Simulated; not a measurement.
# CoP (P1): convergence with wavefunction cutoff

Aim: find how far wavefunction cutoff must go before the results for CoP settle, at PBE+U. This setting moves, with any that are tied to it; all else stays.

Everything below comes from runs of the program. Logs are shortened: lines on timing, memory, paths and dates and some standing lists are left out, and cuts for length are marked.

## (1) The cell of the first run

The typed cell holds 2 atoms: a = 2.739 Å, b = 2.739 Å, c = 2.960 Å, α = 90.00°, β = 90.00°, γ = 90.00°.

The cell was built by a generator and needn't be a form met in nature.

The cell isn't the ideal one: atoms moved at random, drawn with an rms of 0.05 Å.

## (2) With wavefunction cutoff 400 eV

input.yaml reads:

```yaml
crystal:
  lattice:
    - [2.73911, 0.0, 0.0]
    - [0.0, 2.73911, 0.0]
    - [0.0, 0.0, 2.96042]
  atoms:
    - { symbol: Co, position: [-0.004115, 0.007088, -0.002966], spin: 2.0 }
    - { symbol: P, position: [0.481264, 0.509081, 0.488953] }
hamiltonian:
  xc: pbe
  pseudopotentials: { kind: nc, accuracy: standard }
  hubbard: { sites: [{ species: Co, l: d, u_eff: 5.3 }] }
magnetization:
  spin_polarized: true
kpoints:
  mp_grid: { grid: [7, 7, 7] }
scf:
  occupations: { method: methfessel_paxton, width: 0.1 }
output:
  forces: true
  stress: true
  eigenvalues: true
basis:
  ecutwfc: "400 eV"
```

Potentials or basis: PseudoDojo standard (PBE files).

The run is started by

```bash
$ dft run input.yaml --threads 2 --pin off --max-ram 5632MiB --backend cpu --events-out ev --progress --plain --runs-dir out
```

It took 11 s on 2 threads of Arm Neoverse V2, shared host; peak memory 0.35 GiB.

Results:

```yaml
Free_energy: -4212.7889 eV
Pressure: -26.4 GPa
Largest_force: 0.191 eV/Å
Band_gap_on_the_k_mesh: none (metal or under the smearing width)
Net_moment: 0.88 μB per cell
Absolute_moment: 1.02 μB per cell
Site_moments: Co +0.91; P +0.02 μB
```

## (3) With wavefunction cutoff 500 eV

Changes to input.yaml since step 2:

```diff
@@ -23,2 +23,2 @@
 basis:
-  ecutwfc: "400 eV"
+  ecutwfc: "500 eV"
```

Potentials or basis: PseudoDojo standard (PBE files).

The run is started by

```bash
$ dft run input.yaml --threads 2 --pin off --max-ram 5632MiB --backend cpu --events-out ev --progress --plain --runs-dir out
```

Wall time 14 s (2 threads of Arm Neoverse V2, shared host); peak memory 0.38 GiB.

Results:

* Free energy: -4282.7709 eV
* Pressure: -11.8 GPa
* Largest force: 0.056 eV/Å
* Band gap on the k mesh: none (metal or under the smearing width)
* Net moment: 1.39 μB per cell
* Absolute moment: 1.54 μB per cell
* Site moments: Co +1.36; P +0.09 μB

## (4) With wavefunction cutoff 600 eV

Changes to input.yaml since step 3:

```diff
@@ -23,2 +23,2 @@
 basis:
-  ecutwfc: "500 eV"
+  ecutwfc: "600 eV"
```

The run is started by

```bash
$ dft run input.yaml --threads 2 --pin off --max-ram 5632MiB --backend cpu --events-out ev --progress --plain --runs-dir out
```

Run time: 20 s. Hardware: 2 threads of Arm Neoverse V2, shared host; peak memory 0.43 GiB.

Results:

- Free energy: -4319.7286 eV
- Pressure: -2.9 GPa
- Largest force: 0.030 eV/Å
- Band gap on the k mesh: none (metal or under the smearing width)
- Net moment: 0.97 μB per cell
- Absolute moment: 1.14 μB per cell
- Site moments: Co +1.00; P +0.03 μB

## (5) With wavefunction cutoff 700 eV

Changes to input.yaml since step 4:

```diff
@@ -23,2 +23,2 @@
 basis:
-  ecutwfc: "600 eV"
+  ecutwfc: "700 eV"
```

The run is started by

```bash
$ dft run input.yaml --threads 2 --pin off --max-ram 5632MiB --backend cpu --events-out ev --progress --plain --runs-dir out
```

Wall time 24 s (2 threads of Arm Neoverse V2, shared host); peak memory 0.47 GiB.

What came out:

- Free energy: -4337.6208 eV
- Pressure: 9.0 GPa
- Largest force: 0.060 eV/Å
- Band gap on the k mesh: none (metal or under the smearing width)
- Net moment: 1.39 μB per cell
- Absolute moment: 1.53 μB per cell
- Site moments: Co +1.37; P +0.08 μB

## (6) With wavefunction cutoff 850 eV

Changes to input.yaml since step 5:

```diff
@@ -23,2 +23,2 @@
 basis:
-  ecutwfc: "700 eV"
+  ecutwfc: "850 eV"
```

Potentials or basis: PseudoDojo standard (PBE files).

The run is started by

```bash
$ dft run input.yaml --threads 2 --pin off --max-ram 5632MiB --backend cpu --events-out ev --progress --plain --runs-dir out
```

Run time: 64 s. Hardware: 2 threads of Arm Neoverse V2, shared host; peak memory 0.57 GiB.

The run converged. Its results:

| Item | Value |
| --- | --- |
| Free energy | -4347.0609 eV |
| Pressure | 7.6 GPa |
| Largest force | 0.068 eV/Å |
| Band gap on the k mesh | none (metal or under the smearing width) |
| Net moment | 1.03 μB per cell |
| Absolute moment | 1.20 μB per cell |
| Site moments | Co +1.08; P +0.02 μB |

## (7) With wavefunction cutoff 1000 eV

Changes to input.yaml since step 6:

```diff
@@ -23,2 +23,2 @@
 basis:
-  ecutwfc: "850 eV"
+  ecutwfc: "1000 eV"
```

The run is started by

```bash
$ dft run input.yaml --threads 2 --pin off --max-ram 5632MiB --backend cpu --events-out ev --progress --plain --runs-dir out
```

It took 74 s on 2 threads of Arm Neoverse V2, shared host; peak memory 0.66 GiB.

It converged, with:

* Free energy: -4348.9258 eV
* Pressure: 8.2 GPa
* Largest force: 0.072 eV/Å
* Band gap on the k mesh: none (metal or under the smearing width)
* Net moment: 1.03 μB per cell
* Absolute moment: 1.21 μB per cell
* Site moments: Co +1.09; P +0.02 μB

## (8) With wavefunction cutoff 1200 eV

Changes to input.yaml since step 7:

```diff
@@ -23,2 +23,2 @@
 basis:
-  ecutwfc: "1000 eV"
+  ecutwfc: "1200 eV"
```

The run is started by

```bash
$ dft run input.yaml --threads 2 --pin off --max-ram 5632MiB --backend cpu --events-out ev --progress --plain --runs-dir out
```

Run time: 78 s. Hardware: 2 threads of Arm Neoverse V2, shared host; peak memory 0.71 GiB.

It converged, with:

```
Free energy            : -4349.1603 eV
Pressure               : 8.3 GPa
Largest force          : 0.071 eV/Å
Band gap on the k mesh : none (metal or under the smearing width)
Net moment             : 1.03 μB per cell
Absolute moment        : 1.21 μB per cell
Site moments           : Co +1.09; P +0.01 μB
```

## (9) With wavefunction cutoff 1400 eV

Changes to input.yaml since step 8:

```diff
@@ -23,2 +23,2 @@
 basis:
-  ecutwfc: "1200 eV"
+  ecutwfc: "1400 eV"
```

Potentials or basis: PseudoDojo standard (PBE files).

The run is started by

```bash
$ dft run input.yaml --threads 2 --pin off --max-ram 5632MiB --backend cpu --events-out ev --progress --plain --runs-dir out
```

Run time: 1.9 min. Hardware: 2 threads of Arm Neoverse V2, shared host; peak memory 0.83 GiB.

The run converged. Its results:

```
Free energy            : -4349.1646 eV
Pressure               : 8.3 GPa
Largest force          : 0.071 eV/Å
Band gap on the k mesh : none (metal or under the smearing width)
Net moment             : 1.03 μB per cell
Absolute moment        : 1.21 μB per cell
Site moments           : Co +1.09; P +0.01 μB
```

## (10) With wavefunction cutoff 1700 eV

Changes to input.yaml since step 9:

```diff
@@ -23,2 +23,2 @@
 basis:
-  ecutwfc: "1400 eV"
+  ecutwfc: "1700 eV"
```

Potentials or basis: PseudoDojo standard (PBE files).

The run is started by

```bash
$ dft run input.yaml --threads 2 --pin off --max-ram 5632MiB --backend cpu --events-out ev --progress --plain --runs-dir out
```

Log:

```text
Warning: RAYON_NUM_THREADS=2 ignored (pool sized by the plan → 2); use --threads N
Engine: dft, aarch64-unknown-linux-gnu
Pseudopotentials: kind: nc
Pseudopotential: Co, nc, valence charge 17, recommended cutoff 1306.14654 eV (normal), Co.nc.paw (PseudoDojo's, or run here from an input of PseudoDojo's; its table is named by hamiltonian.pseudopotentials.accuracy)
Pseudopotential: P, nc, valence charge 5, recommended cutoff 598.650497 eV (normal), P.nc.paw (PseudoDojo's, or run here from an input of PseudoDojo's; its table is named by hamiltonian.pseudopotentials.accuracy)
Functional definition: PBE
  parameter kappa = 0.804
  parameter beta = 0.06672455060314922
  exchange = pbe_x(kappa = kappa, mu = beta*pi^2/3)
  correlation = pbe_c(beta = beta)
Crystal: 2 atoms, lattice volume = 22.211 Å³
Basis set: ecut = 1700 eV, 3511 PW (Γ), exchange–correlation on 80×80×80 points (8 copies of the dense FFT grid, shifted against one another)
Bands: 16, of which v1, the nominal top of the filled ones, is band 11 counted from 1 (10 counted from 0)
Symmetry: 1 space group operations
Space group: P1 (ITA 1), of the structure as read, at distance tolerance 2.8e-5 Å
Magnetic group: BNS 1.1 (UNI 1), of the structure as read, at distance tolerance 2.8e-5 Å
k-points: 172 of 343 (time reversal used)
Non-local potential: Co, projectors of the file, l = 0: 2, l = 1: 2, l = 2: 2
Non-local potential: P, projectors of the file, l = 0: 2, l = 1: 2, l = 2: 2
Initial density: superposition of atomic densities (chi_scale 0.1, normalization cell)
Starting moments: Σ|m| = 2 μB on 1 of 2 sites
Initial wavefunctions: pseudopotential atomic-orbital guess
Functional: x = pbe(κ = 0.804, μ = 0.2195149727645171), c = pbe(β = 0.06672455060314922)
SCF iter   1: F=—  HF=-4349.049680 eV  |F-HF|=—  |Δ(HF+E_count)|=         —  Δρ=1.20e-1 (↑6.29e-2 ↓1.20e-1)  dr2=3.89e0  dr2_m=1.01e0  M=1.184 μB ∫|m|=1.321 μB  β_m=0.30  ethr=3.10e-3  ⟨swp⟩=6.0  Hψ=29259  notcnv=0
preconditioner: auto → none  [metal: Δε(μ)=0.006 eV  Ē_g=10.946 eV  σ=0.100 eV  W_gap=0.05  n_scr=6 (ndim 8)  ℏωp=29.5 eV  f_vac=0.000  D(μ)=1.08/eV (n_scr^D=6)  sad-step TF]
SCF iter   2: F=—  HF=-4348.886369 eV  |F-HF|=—  |Δ(HF+E_count)|=   1.63e-1  S|Δr|=    0.00e0  Δρ=5.19e-2 (↑5.19e-2 ↓4.70e-2)  dr2=3.34e-1  dr2_m=4.10e-1  M=1.284 μB ∫|m|=1.492 μB  β_m=0.30  ethr=3.10e-3  ⟨swp⟩=3.0  Hψ=11209  notcnv=0  defer=210
SCF iter   3: F=—  HF=-4348.937246 eV  |F-HF|=—  |Δ(HF+E_count)|=   5.09e-2  S|Δr|=    0.00e0  Δρ=3.69e-2 (↑3.69e-2 ↓3.28e-2)  dr2=5.78e-2  dr2_m=2.11e-1  M=1.319 μB ∫|m|=1.527 μB  β_m=1.00  ethr=1.52e-3  ⟨swp⟩=2.2  Hψ=7510  notcnv=0  defer=209
SCF iter   4: F=—  HF=-4349.008315 eV  |F-HF|=—  |Δ(HF+E_count)|=   7.11e-2  S|Δr|=    0.00e0  Δρ=1.18e-2 (↑3.01e-3 ↓1.18e-2)  dr2=4.42e-3  dr2_m=7.47e-3  M=1.287 μB ∫|m|=1.540 μB  β_m=0.30  ethr=2.63e-4  ⟨swp⟩=2.3  Hψ=10815  notcnv=0  defer=206
SCF iter   5: F=—  HF=-4349.045756 eV  |F-HF|=—  |Δ(HF+E_count)|=   3.74e-2  S|Δr|=    0.00e0  Δρ=8.57e-3 (↑5.56e-3 ↓8.57e-3)  dr2=3.19e-4  dr2_m=1.00e-2  M=1.275 μB ∫|m|=1.525 μB  β_m=0.30  ethr=2.01e-5  ⟨swp⟩=2.2  Hψ=9557  notcnv=0  defer=198
Mixer restart at iter 5: flushing history
spin-set hold released at iteration 5 (site moments contracting): the magnetisation degrees of freedom join the quasi-Newton model from the next iteration; the mixer history was flushed
SCF iter   6: F=—  HF=-4349.071935 eV  |F-HF|=—  |Δ(HF+E_count)|=   2.62e-2  S|Δr|=    0.00e0  Δρ=1.03e-2 (↑4.57e-3 ↓1.03e-2)  dr2=1.95e-3  dr2_m=1.12e-2  M=1.260 μB ∫|m|=1.507 μB  β_m=0.51  ethr=1.45e-6  ⟨swp⟩=2.5  Hψ=9644  notcnv=0  defer=198
[... 30 lines left out ...]
SCF iter  37: F=-4349.165437 eV  HF=-4349.165437 eV  |F-HF|=5.18e-8  |Δ(HF+E_count)|=   2.25e-7  S|Δr|=    0.00e0  Δρ=1.79e-5 (↑1.05e-5 ↓1.79e-5)  dr2=8.60e-8  dr2_m=1.69e-8  M=1.032 μB ∫|m|=1.207 μB  β_m=0.98  ethr=8.11e-11  ⟨swp⟩=6.1  Hψ=27759  notcnv=0
SCF iter  38: F=-4349.165437 eV  HF=-4349.165437 eV  |F-HF|=1.73e-7  |Δ(HF+E_count)|=   6.82e-8  S|Δr|=    0.00e0  Δρ=2.05e-5 (↑1.66e-5 ↓2.05e-5)  dr2=2.08e-7  dr2_m=1.08e-8  M=1.032 μB ∫|m|=1.208 μB  β_m=0.85  ethr=8.11e-11  ⟨swp⟩=4.9  Hψ=19146  notcnv=0
SCF iter  39: F=-4349.165437 eV  HF=-4349.165437 eV  |F-HF|=4.49e-9  |Δ(HF+E_count)|=   2.13e-9  S|Δr|=    0.00e0  Δρ=1.17e-5 (↑4.51e-6 ↓1.17e-5)  dr2=1.09e-8  dr2_m=9.31e-9  M=1.032 μB ∫|m|=1.207 μB  β_m=0.93  ethr=8.11e-11  ⟨swp⟩=2.7  Hψ=19784  notcnv=0
SCF iter  40: F=-4349.165437 eV  HF=-4349.165437 eV  |F-HF|=6.41e-9  |Δ(HF+E_count)|=   3.19e-8  S|Δr|=    0.00e0  Δρ=1.12e-5 (↑3.70e-6 ↓1.12e-5)  dr2=7.51e-9  dr2_m=8.49e-9  M=1.032 μB ∫|m|=1.207 μB  β_m=0.96  ethr=4.96e-11  ⟨swp⟩=4.0  Hψ=17558  notcnv=0
SCF iter  41: F=-4349.165437 eV  HF=-4349.165437 eV  |F-HF|=7.61e-9  |Δ(HF+E_count)|=   2.86e-8  S|Δr|=    0.00e0  Δρ=1.13e-5 (↑2.54e-6 ↓1.13e-5)  dr2=5.69e-9  dr2_m=8.18e-9  M=1.032 μB ∫|m|=1.207 μB  β_m=0.98  ethr=3.41e-11  ⟨swp⟩=4.0  Hψ=17194  notcnv=0
SCF iter  42: F=-4349.165437 eV  HF=-4349.165437 eV  |F-HF|=9.62e-9  |Δ(HF+E_count)|=   7.15e-8  S|Δr|=    0.00e0  Δρ=1.08e-5 (↑2.15e-6 ↓1.08e-5)  dr2=2.48e-9  dr2_m=8.09e-9  M=1.032 μB ∫|m|=1.207 μB  β_m=0.99  ethr=2.58e-11  ⟨swp⟩=4.0  Hψ=17203  notcnv=0
SCF iter  43: F=-4349.165437 eV  HF=-4349.165437 eV  |F-HF|=9.28e-9  |Δ(HF+E_count)|=   2.37e-8  S|Δr|=    0.00e0  Δρ=1.04e-5 (↑1.96e-6 ↓1.04e-5)  dr2=2.07e-9  dr2_m=7.57e-9  M=1.032 μB ∫|m|=1.207 μB  β_m=0.35  ethr=1.13e-11  ⟨swp⟩=3.3  Hψ=14919  notcnv=0
SCF iter  44: F=-4349.165437 eV  HF=-4349.165437 eV  |F-HF|=8.40e-9  |Δ(HF+E_count)|=   1.38e-7  S|Δr|=    0.00e0  Δρ=9.62e-6 (↑2.30e-6 ↓9.62e-6)  dr2=1.48e-9  dr2_m=6.75e-9  M=1.032 μB ∫|m|=1.207 μB  β_m=0.29  ethr=9.42e-12  ⟨swp⟩=5.4  Hψ=23705  notcnv=0
SCF iter  45: F=-4349.165437 eV  HF=-4349.165437 eV  |F-HF|=6.37e-9  |Δ(HF+E_count)|=   2.68e-7  S|Δr|=    0.00e0  Δρ=8.57e-6 (↑1.75e-6 ↓8.57e-6)  dr2=1.39e-9  dr2_m=5.13e-9  M=1.032 μB ∫|m|=1.208 μB  ethr=6.75e-12  ⟨swp⟩=6.0  Hψ=25401  notcnv=0
SCF 1 converged in 45 iterations: F = -4349.165437 eV  dr2 = 1.39e-9
this state was not tested for a lower state beside it, because cold or Methfessel-Paxton smearing, or corrected tetrahedra, fill the levels in a way that the test cannot read (fill_not_monotonic; see scf.lower_state_search)
SCF converged after 45 iterations
Magnetization: 1.0323 μB (11.5162 up, 10.4838 down)
Absolute magnetization: 1.2076 μB (∫|ρ↑−ρ↓|)
Spin contamination: 0.0629 ħ² per cell (⟨S²⟩ above its minimum at these occupations)
Per-site moments (μB) at R_I (Å): [(1.0852411018499915, 0.9890642664330228), (0.014957744189473493, 0.9890642664330228)]
Free energy (F): -4349.165437 eV
Harris-Foulkes:  -4349.165437 eV  (|F-HF|=6.37e-9)
Internal energy: -4349.166525 eV  (E = F + TS)
E sigma→0 (E₀):  -4349.165709 eV
Entropy (-TS):   0.001087 eV (0.544 meV/atom)
Fermi energy:    17.182219 eV
Step filling:    the computed levels leave a gap of 0.0188 eV = 0.2 smearing widths at the electron count; against every level under it full and every level over it empty, smearing changes F+E_penalty+E_count by +0.343 meV and its σ→0 estimate by +0.072 meV
--- Per-component energies (eV) ---
  E_band       = -221.509004
  E_kinetic    = 1932.733407
  E_local      = -3673.926042  (includes V_loc(G=0)·N_el)
  E_nonlocal   = -492.218374
  E_hartree    = 1332.790347
  E_xc         = -823.232240
  E_vxc        = -638.859788  (∫ρ·V_xc dr)
  E_hubbard    = 3.269694  (on-site DFT+U / exact-exchange correction)
  E_vhub       = -14.819475  (the Hubbard potential's part of the band-sum identity)
  E_ewald      = -2628.583317
  E_smearing   = 0.001087  (= −TS)
  E_closure    = 0.000000  (closes the sum)
  Σ components = -4349.165437   (vs F -4349.165437, Δ=0.00e0)
--- Forces (eV/Å), atoms counted from 1 ---
  atom   1  Co    -0.03213031     0.00483610    -0.06373052
  atom   2  P      0.03213325    -0.00483901     0.06372348
  max |Σ_I F_I| component: 7.04e-6 eV/Å
--- Stress (GPa, compression-positive) ---
        7.997761      -0.024913       0.346869
       -0.024913       7.362462      -0.055031
        0.346869      -0.055031       9.670609
  P = ⅓ Tr σ = 8.3436 GPa (83.436 kbar)
--- Band table (eV; the first three rows and the last of 344) ---
  k-point 0 ↑: bands = ["-77.3241", "-40.9689", "-40.8749", "-40.1483", "1.6042", "11.0845", "11.9048", "14.4749", "14.4767", "14.4833", "16.5382", "18.6884", "18.6999", "23.6877", "24.3747", "26.2061"]
  k-point 1 ↑: bands = ["-77.3238", "-40.9684", "-40.8744", "-40.1541", "1.9115", "11.1639", "11.5206", "14.2104", "14.2117", "14.4984", "15.5377", "19.2368", "19.2477", "24.2475", "25.5876", "26.4626"]
  k-point 2 ↑: bands = ["-77.3234", "-40.9675", "-40.8735", "-40.1669", "2.7747", "9.9641", "11.3624", "13.7357", "13.7399", "14.5382", "14.8546", "20.5133", "20.5162", "23.9435", "26.5204", "29.5292"]
  k-point 171 ↓: bands = ["-76.1977", "-39.6199", "-39.5926", "-39.3039", "5.0278", "9.2457", "13.1137", "14.3583", "14.7530", "15.7998", "19.0139", "19.4319", "20.5409", "23.9593", "25.3850", "26.7823"]
Occupation matrices written to <dir>
```

It took 3 min on 2 threads of Arm Neoverse V2, shared host; peak memory 1 GiB.

What came out:

- Free energy: -4349.1654 eV
- Pressure: 8.3 GPa
- Largest force: 0.072 eV/Å
- Band gap on the k mesh: none (metal or under the smearing width)
- Net moment: 1.03 μB per cell
- Absolute moment: 1.21 μB per cell
- Site moments: Co +1.09; P +0.01 μB

## (11) Result

| wavefunction cutoff | energy less the tightest run, at zero smearing (meV/atom) | pressure (GPa) | largest force (eV/Å) | absolute moment (μB) | SCF cycles | CPU time (s) | peak memory (GiB) |
| --- | --- | --- | --- | --- | --- | --- | --- |
| 400 eV | 68188.47 | -26.43 | 0.191 | 1.02 | 24 | 21 | 0.35 |
| 500 eV | 33197.36 | -11.77 | 0.056 | 1.54 | 24 | 27 | 0.38 |
| 600 eV | 14718.45 | -2.93 | 0.030 | 1.14 | 26 | 38 | 0.43 |
| 700 eV | 5772.59 | 9.02 | 0.060 | 1.53 | 26 | 47 | 0.47 |
| 850 eV | 1052.27 | 7.59 | 0.068 | 1.20 | 42 | 130 | 0.57 |
| 1000 eV | 119.83 | 8.18 | 0.072 | 1.21 | 42 | 140 | 0.66 |
| 1200 eV | 2.58 | 8.33 | 0.071 | 1.21 | 36 | 150 | 0.71 |
| 1400 eV | 0.41 | 8.35 | 0.071 | 1.21 | 37 | 220 | 0.83 |
| 1700 eV | 0.00 | 8.34 | 0.072 | 1.21 | 45 | 360 | 1 |

Against the tightest run, the energy stays within 1 meV/atom from 1400 eV on; the pressure stays within 0.1 GPa from 1200 eV on; the largest force stays within 0.005 eV/Å from 850 eV on; the absolute moment stays within 0.02 μB from 850 eV on. The tightest run that finished is the yardstick and may itself not be fully converged.

Caveats: the magnetic or orbital state may not be the lowest; a cell with one magnetic atom can't hold antiferromagnetic order, which such compounds often take; the U is typed as a test and isn't derived for this compound.
